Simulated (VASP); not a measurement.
A run of VASP 6.6.1:

The input INCAR:

```
ALGO = Normal ; EDIFF = 1E-8
ENCUT = 520 ; GGA = PE
ISIF = 2 ; ISMEAR = -1
LASPH = T ; LCHARG = F
LEFG = T ; LREAL = F
LWAVE = F ; NBANDS = 14
NELM = 100 ; PREC = Accurate
SIGMA = 0.08
```

Contents of KPOINTS:

```
k-points
0
Gamma
  15 15 15
```

The input POSCAR:

```
TlH
1.0
    0.0000000000      2.6712844478      2.6712844478
    2.6712844478      0.0000000000      2.6712844478
    2.6712844478      2.6712844478      0.0000000000
Tl H
1 1
Direct
    0.0000000000      0.0000000000      0.0000000000
    0.5000000000      0.5000000000      0.5000000000
```

Potentials or basis: VASP PAW PBE potentials, release 64 (Tl_d, H).

Run with:

```console
$ cat potpaw_PBE.64/Tl_d/POTCAR potpaw_PBE.64/H/POTCAR > POTCAR
$ mpirun -np 1 vasp_std > vasp.out
```

Hardware: 1 thread of Intel(R) Xeon(R) 6975P-C (Granite Rapids) (shared host).

How long does it take, and how much memory?

It took 27 s on 1 thread of Intel(R) Xeon(R) 6975P-C (Granite Rapids) (shared host), peak memory 0.2 GiB. Counts: scf iterations 15, k points 120.
